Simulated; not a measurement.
This Mg2Cd3O5 structure is the end of a relaxation. The cell was found from a structure generator's guess, not taken from experiment.

These are results of an electronic-structure code, DFT PBE, scalar-relativistic, plane waves, PAW, not measurements. Cutoff 420 eV, Γ-centred mesh, Gaussian smearing, no spin polarisation.

```
Mg Cd O
1.0
     1.60699    0.92779   13.39387
    -1.60699    0.92779   13.39387
     0.00000   -1.85559   13.39387
Mg Cd O
2 3 5
Direct
  0.39875 0.39875 0.39875
  0.60125 0.60125 0.60125
  0.00000 0.00000 0.00000
  0.20251 0.20251 0.20251
  0.79749 0.79749 0.79749
  0.70349 0.70349 0.70349
  0.29651 0.29651 0.29651
  0.90605 0.90605 0.90605
  0.50000 0.50000 0.50000
  0.09395 0.09395 0.09395
```

The zero of energy is the elements' standard structures at the same level (O₂ as a molecule); no fitted shifts are applied.

(1) What space group does it have?

(2) What is its formation energy per atom?

(3) Is it a metal?

Results:

(1) R-3m (No. 166), with Mg and Cd ordered on rock salt sites. Conventional cell: a = 3.214 Å, c = 40.182 Å. Mg is surrounded by 6 O at 2.18 Å; Cd on a site of symmetry -3m is surrounded by 6 O at 2.37 Å; Cd on a site of symmetry 3m is surrounded by 6 O at 2.35–2.37 Å; O on a site of symmetry 3m has 3 Mg at 2.18 Å and 3 Cd at 2.37 Å; 2 more sites not described.

(2) −1.630 eV/atom. It lies below the elements, which doesn't yet make it stable against other compounds or structures.

(3) No, the gap on the 12×12×12 mesh is 0.83 eV.

The last run used a 12×12×12 mesh for its 10-atom cell and Gaussian smearing of 0.02 eV. Kohn–Sham gaps at this level usually fall short of measured ones. A later test with randomly moved atoms came back to the same energy, though modes that don't fit the test's cell weren't probed.

Wall times with 10 atoms in the input, where recorded: PBE single point (2 runs), 7.6 to 34 s each; PBE cell relaxation (2 runs), 65 s to 1.9 min each. They ran on 4 threads of Intel Xeon at 2.5 GHz (Skylake/Cascade Lake). Launch command: `dft run input.yaml --threads 4 --pin off --max-ram 8192MiB --backend cpu --events-out ev --progress --plain --runs-dir out`. Each time covers all that its run computed. The hosts were shared with other jobs. The program was a development build.
